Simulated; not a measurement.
**Fixed-spin-moment curve of Cd5FeCl12**

System: Cd5FeCl12, a small unrelaxed cell with one substitutional d or f atom; the cell holds 18 atoms. One Cd of COD entry 1011332 is replaced by Fe, with no charge compensation.

```xyz
18
Lattice="3.8535 0.0000 0.0000 -3.8535 6.6744 0.0000 0.0000 0.0000 17.4576" Properties=species:S:1:pos:R:3 pbc="T T T"
Cd    0.0000    0.0000    0.0000
Cd   -1.9267    3.3372    0.0000
Cl    0.0000    0.0000   13.0932
Cl   -1.9267    3.3372   13.0932
Cl    0.0000    2.2248   16.0028
Cl   -1.9267    5.5620   16.0028
Cd    1.9267    1.1124    5.8192
Fe    0.0000    4.4496    5.8192
Cl    1.9267    1.1124    1.4548
Cl    0.0000    4.4496    1.4548
Cl    0.0000    0.0000    4.3644
Cl   -1.9267    3.3372    4.3644
Cd    0.0000    2.2248   11.6384
Cd   -1.9267    5.5620   11.6384
Cl    0.0000    2.2248    7.2740
Cl   -1.9267    5.5620    7.2740
Cl    1.9267    1.1124   10.1836
Cl    0.0000    4.4496   10.1836
```

Numbers behind element symbols give the atom's place in this list.

Method: DFT, PBE+U, PAW, plane waves, scalar-relativistic in a development build ahead of 0.2.0.

```json
{
  "Hubbard term (Dudarev form)": "U − J = 6.6 eV on Fe d, on Löwdin-orthonormalised all-electron atomic orbitals",
  "Plane-wave cutoff": "420 eV",
  "k-point mesh": "4×2×1 (Γ-centred)",
  "Occupations": "Fermi–Dirac smearing, 0.02 eV",
  "Valence electrons": "200"
}
```

Moments by site are taken inside atomic spheres; the rest lies between them.

A static U favours moments and orbital order; the result depends on U and need not be the measured state.

For a metal this mesh leaves errors of several meV/atom.

Each run fixes N↑ − N↓ and starts with that moment spread in parallel over the Fe atoms; no search for lower states follows. Energies are free energies per cell above the lowest run, the runs with a free moment included. Each row is one local solution, which need not be the lowest state at that M. The run at M = 0 starts without moments and gives the spin-unpolarised solution. The cell holds one magnetic atom, so only parallel order fits; orders in a larger cell may lie lower. The program warns that the SCF threshold is loose for stress, so pressures can be off by 0.1 GPa or more.

The run at M = 4.00 μB took 2.9 min on 4 threads of Arm Neoverse N1, with other jobs on the host, peak memory 2.4 GiB.

```json
{"fixed M (μB/cell)": "0.00", "F − F(lowest) (meV/cell)": "2807", "moments of Fe8 Cl12 Cl16 (μB)": "0.00 0.00 0.00", "absolute moment (μB)": "0.00", "pressure (GPa)": "-0.4"}
{"fixed M (μB/cell)": "2.00", "F − F(lowest) (meV/cell)": "1427", "moments of Fe8 Cl12 Cl16 (μB)": "1.89 0.02 0.02", "absolute moment (μB)": "2.52", "pressure (GPa)": "0.3"}
{"fixed M (μB/cell)": "4.00", "F − F(lowest) (meV/cell)": "0", "moments of Fe8 Cl12 Cl16 (μB)": "3.76 0.02 0.02", "absolute moment (μB)": "4.03", "pressure (GPa)": "0.5"}
{"fixed M (μB/cell)": "6.00", "F − F(lowest) (meV/cell)": "4612", "moments of Fe8 Cl12 Cl16 (μB)": "4.53 0.26 0.26", "absolute moment (μB)": "6.00", "pressure (GPa)": "1.7"}
```

The lowest fixed-moment run is the one at M = 4.00 μB (0 meV). With the constraint released: “usual moment, free total moment [Fe8 4.00 μB]” ends at 4.00 μB, 0 meV; “usual moment scaled by 0.1, free total moment [Fe8 0.40 μB]” ends at 0.00 μB, 2807 meV (read as a possible saddle point). The M = 0 row needn't join the curve of the others. The run at M = 6.00 μB reads as a possible saddle point, so a lower state may exist there.
